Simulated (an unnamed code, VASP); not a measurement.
**Two plane-wave programs on CuO2**

File INCAR:

```
PREC = Accurate
ENCUT = 520
EDIFF = 1E-6
ISMEAR = 0
SIGMA = 0.05
LREAL = F
LASPH = T
NELM = 150
ALGO = Normal
ISIF = 2
LWAVE = F
LCHARG = F
LMAXMIX = 4
LDAU = T
LDAUTYPE = 2
LDAUL = 2 -1
LDAUU = 4 0
LDAUJ = 0 0
LDAUPRINT = 1
GGA = PS
NBANDS = 18
```

Contents of KPOINTS:

```
Automatic mesh
0
Gamma
  16 16 16
```

The input POSCAR:

```
CuO2
1.0
    0.0000000000      2.3844798727      2.3844798727
    2.3844798727      0.0000000000      2.3844798727
    2.3844798727      2.3844798727      0.0000000000
Cu O
1 2
Direct
    0.0000000000      0.0000000000      0.0000000000
    0.2500000000      0.2500000000      0.2500000000
    0.7500000000      0.7500000000      0.7500000000
```

Input for the unnamed code:

```yaml
crystal:
  lattice:
    - [0.0, 2.3844798727, 2.3844798727]
    - [2.3844798727, 0.0, 2.3844798727]
    - [2.3844798727, 2.3844798727, 0.0]
  atoms:
    - { symbol: Cu, position: [0.0, 0.0, 0.0] }
    - { symbol: O, position: [0.25, 0.25, 0.25] }
    - { symbol: O, position: [0.75, 0.75, 0.75] }
basis:
  ecutwfc: 420
kpoints:
  mp_grid: { grid: [16, 16, 16] }
hamiltonian:
  xc: pbesol
  hubbard: { sites: [{ species: Cu, l: d, u_eff: 4.0 }] }
scf:
  occupations: { method: gaussian, width: 0.05 }
output:
  forces: true
  stress: true
  eigenvalues: true
```

Alike in both runs: task single point; functional PBEsol; k mesh 16 × 16 × 16; occupations gaussian, width 0.05 eV; no spin polarisation; Hubbard terms Cu d U = 4.0 eV.

|  | VASP | unnamed code |
| --- | --- | --- |
| version | VASP 6.6.1 | unnamed code |
| potentials or method | VASP PAW PBE potentials, release 64 (Cu, O) | scalar-relativistic, plane waves, PAW |
| plane-wave cutoff (eV) | 520 | 420 |
| valence electrons in the cell | 23 | 31 |

VASP gave:

| Quantity | Value |
| --- | --- |
| gap on the k mesh at the Fermi level (eV) | none |
| pressure (GPa) | -2.9 |

Problem. Estimate the unnamed code's values.

Solution. gap on the k mesh at the Fermi level (eV): none; pressure (GPa): 1.7.

The programs project onto different local orbitals, so the same U acts differently. A gap of «none» marks a metal or a gap that the smearing closes. The two sets of potentials don't hold the same shells in valence. The unnamed code warned: «filled_band_counts_differ_across_k_points».

Caveats: the PAW data sets were made with another functional, which shifts forces and pressure a little (VASP); an odd number of electrons without spin polarisation forces a metal; a magnetic or distorted state may lie lower; the run has no spin polarisation; U without spin polarisation on a metal has little footing.

Run times:

- unnamed code: 6.9 s of wall time on 1 thread of an Intel Xeon Platinum 8488C (Sapphire Rapids), started by `dft run input.yaml --threads 1 --pin off --max-ram 2560MiB --backend cpu --events-out ev --progress --plain --runs-dir out`.

Each run was timed once on a shared host, so it is rough. A run may also have computed things that aren't shown. The unnamed code was a development build.
